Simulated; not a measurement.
LaSb in the zincblende structure at its r2SCAN geometry, run in a plane-wave code at 4 levels of theory. No magnetic order. The prototype was imposed, so other structures may be more stable.

The LDA input:
```yaml
crystal:
  lattice:
    - [0.0, 3.6369725285, 3.6369725285]
    - [3.6369725285, 0.0, 3.6369725285]
    - [3.6369725285, 3.6369725285, 0.0]
  atoms:
    - { symbol: La, position: [0.0, 0.0, 0.0] }
    - { symbol: Sb, position: [0.25, 0.25, 0.25] }
kpoints:
  mp_grid: { grid: [6, 6, 6] }
  band_path:
    path:
      - [0.0, 0.0, 0.0]
      - [-0.5, -0.5, 0.0]
      - [-0.375, -0.375, 0.25]
      - [-0.375, 0.0, 0.375]
      - [0.0, 0.0, 0.5]
      - [-0.5, -0.25, 0.25]
    npoints: 1
hamiltonian:
  xc: lda
scf:
  occupations: { method: fixed }
  n_extra_bands: 4
output:
  forces: true
  stress: true
  eigenvalues: true
```

Main results, then, where recorded, the levels near the gap in eV from the Fermi energy (columns number the bands from 0), one row a point of the path (Γ, X, U, K, L, W):
```
Crystal: 2 atoms, lattice volume = 96.217 Å³
Symmetry: 24 space group operations
Space group: F-43m (ITA 216)
```
```
Basis set: ecut = 420 eV, 1893 PW (Γ)
k-points: 16 of 216 (time reversal used)
SCF 1 converged in 6 iterations: F = -12413.109596 eV  dr2 = 3.93e-8
Free energy (F): -12413.109596 eV
Fermi energy:    5.153086 eV
--- Stress (GPa, compression-positive) ---
       -2.175411       0.000000       0.000000
        0.000000      -2.175411       0.000000
        0.000000       0.000000      -2.175411
  P = ⅓ Tr σ = -2.1754 GPa (-21.754 kbar)
```
```tsv
band_8	band_9	band_10	band_11	band_12	band_13	band_14	band_15
-16.148	-7.900	-0.918	-0.918	-0.918	1.433	2.009	2.009
-16.189	-7.315	-1.713	-0.016	-0.016	1.294	1.916	1.967
-16.181	-7.328	-1.368	-0.455	-0.205	1.290	1.943	1.953
-16.181	-7.328	-1.368	-0.455	-0.205	1.290	1.943	1.953
-16.165	-7.466	-1.238	-0.613	-0.613	1.855	1.923	1.940
-16.190	-7.315	-1.022	-0.978	0.005	1.232	1.936	1.955
```

The LDA gap is direct at W: 1.23 eV.

PBE+SOC. Against the first input these blocks differ (the band path and keys that only write files left aside):
```yaml
hamiltonian:
  xc: pbe
scf:
  occupations: { method: fixed }
  n_extra_bands: 8
magnetization:
  noncollinear: true
  spin_orbit: true
```

```
Basis set: ecut = 420 eV, 1893 PW (Γ)
k-points: 16 of 216 (time reversal used)
SCF 1 converged in 8 iterations: F = -12743.787128 eV  dr2 = 3.40e-9
Free energy (F): -12743.787128 eV
Fermi energy:    5.499213 eV
--- Stress (GPa, compression-positive) ---
        0.091074       0.000000       0.000000
        0.000000       0.091074       0.000000
        0.000000       0.000000       0.091074
  P = ⅓ Tr σ = 0.0911 GPa (0.911 kbar)
```
```tsv
band_16	band_17	band_18	band_19	band_20	band_21	band_22	band_23	band_24	band_25	band_26	band_27	band_28	band_29	band_30	band_31
-15.519	-15.519	-7.863	-7.863	-1.258	-1.258	-0.877	-0.877	-0.877	-0.877	1.516	1.516	1.960	1.960	1.960	1.960
-15.568	-15.568	-7.277	-7.277	-1.779	-1.779	-0.204	-0.204	0.000	0.000	1.303	1.303	1.891	1.891	1.928	1.928
-15.580	-15.568	-7.329	-7.250	-1.461	-1.441	-0.589	-0.506	-0.253	-0.236	1.275	1.296	1.903	1.906	1.934	1.937
-15.580	-15.568	-7.329	-7.250	-1.461	-1.441	-0.589	-0.506	-0.253	-0.236	1.275	1.296	1.903	1.906	1.934	1.937
-15.539	-15.539	-7.428	-7.428	-1.324	-1.324	-0.795	-0.795	-0.566	-0.566	1.856	1.856	1.899	1.899	1.921	1.921
-15.585	-15.575	-7.323	-7.230	-1.209	-1.196	-0.989	-0.893	-0.131	-0.003	1.218	1.247	1.892	1.895	1.930	1.938
```

The PBE+SOC gap is indirect, 1.218 eV (X to W), below the direct gap of 1.221 eV at W. Least and direct gap differ so little that the kind isn't settled. The mean pressure is +0.09 GPa (compression positive), so PBE+SOC would enlarge the cell's volume.

**Question.** Another run on the same cell gave
```
Basis set: ecut = 500 eV, 2421 PW (Γ)
k-points: 16 of 216 (time reversal used)
SCF 1 converged in 6 iterations: F = -12765.742821 eV  dr2 = 4.36e-8
Free energy (F): -12765.742821 eV
Fermi energy:    5.255080 eV
--- Stress (GPa, compression-positive) ---
        0.033598       0.000000       0.000000
        0.000000       0.033598       0.000000
        0.000000       0.000000       0.033598
  P = ⅓ Tr σ = 0.0336 GPa (0.336 kbar)
```
```tsv
band_8	band_9	band_10	band_11	band_12	band_13	band_14	band_15
-16.775	-8.047	-0.942	-0.942	-0.942	2.030	2.629	2.629
-16.819	-7.435	-1.671	-0.014	-0.014	1.617	2.479	2.581
-16.811	-7.448	-1.326	-0.420	-0.199	1.607	2.528	2.533
-16.811	-7.448	-1.326	-0.420	-0.199	1.607	2.528	2.533
-16.793	-7.592	-1.193	-0.611	-0.611	2.411	2.524	2.530
-16.819	-7.435	-1.006	-0.909	0.005	1.544	2.457	2.561
```
Which level of theory and mesh gave it?

**Answer.** It is r2SCAN, on 6×6×6; the blocks that differ from the first input, but for the band path:
```yaml
hamiltonian:
  xc: r2scan
```
With r2SCAN the gap is 1.54 eV and direct, at W. The mean stress is close to zero (0.03 GPa).

**Question.** In the first input these blocks are replaced (the band path and keys that only write files left aside):
```yaml
kpoints:
  mp_grid: { grid: [4, 4, 4] }
hamiltonian:
  xc: hse06
```
What comes out?

**Answer.**
```
Basis set: ecut = 420 eV, 1893 PW (Γ)
k-points: 8 of 64 (time reversal used)
SCF 1 stopped early in 4 iterations: F = -12736.053937 eV  dr2 = 4.11e-5
Exchange kernel: α = 0.2500, screened, ω = 0.2079 Å⁻¹, Wigner–Seitz truncation, v(0) = 1044.8007 eV·Å³, q-mesh 4×4×4
SCF 2 stopped early in 7 iterations: F = -12745.124794 eV  dr2 = 2.12e-6
hybrid outer 1: dexx = +2.118e-2 eV, tail = 6.33e-5 eV
SCF 3 converged in 4 iterations: F = -12745.123944 eV  dr2 = 4.90e-9
hybrid outer 2: dexx = +1.318e-6 eV, tail = 2.13e-8 eV, Δε = 3.04e-3 eV
Free energy (F): -12745.123944 eV
Fermi energy:    5.049721 eV
--- Stress (GPa, compression-positive) ---
       -0.088708       0.000000       0.000000
        0.000000      -0.088708       0.000000
        0.000000       0.000000      -0.088708
  P = ⅓ Tr σ = -0.0887 GPa (-0.887 kbar)
```
```tsv
band_8	band_9	band_10	band_11	band_12	band_13	band_14	band_15
-17.578	-8.572	-0.998	-0.998	-0.998	2.664	3.214	3.214
-17.632	-7.894	-1.812	-0.017	-0.017	1.914	3.338	3.934
-17.622	-7.909	-1.438	-0.472	-0.207	1.918	3.334	3.408
-17.622	-7.909	-1.438	-0.472	-0.207	1.918	3.334	3.408
-17.601	-8.068	-1.325	-0.639	-0.639	3.261	3.491	3.491
-17.633	-7.895	-1.096	-0.984	0.000	1.837	2.979	3.847
```
With HSE06 the gap is 1.84 eV and direct, at W. The mean stress, -0.1 GPa, is small, and the program warns that its thresholds are loose for a hybrid's stress.

Small level splittings and stresses of the hybrids carry the error of their coarser meshes.

Totals of different functionals, or with and without spin-orbit coupling, can't be compared.

Only the levels marked +SOC include spin-orbit coupling.

The meshes of the hybrids are coarse, so their gaps aren't converged to the digits shown.

Run times: 7 timed runs behind this (inputs of 2 atoms) took 1.8 to 46 s of wall time each (median 8.5 s), on 2 threads (processor not recorded). Of these: LDA single point, 1.8 s; PBE band structure, 3.2 s; r2SCAN single point, 4.1 s; r2SCAN relaxation, 8.5 s; PBE relaxation, 9.1 s; HSE06 single point, 46 s. The times give a sense of scale, and aren't a controlled comparison. The program was a development build.
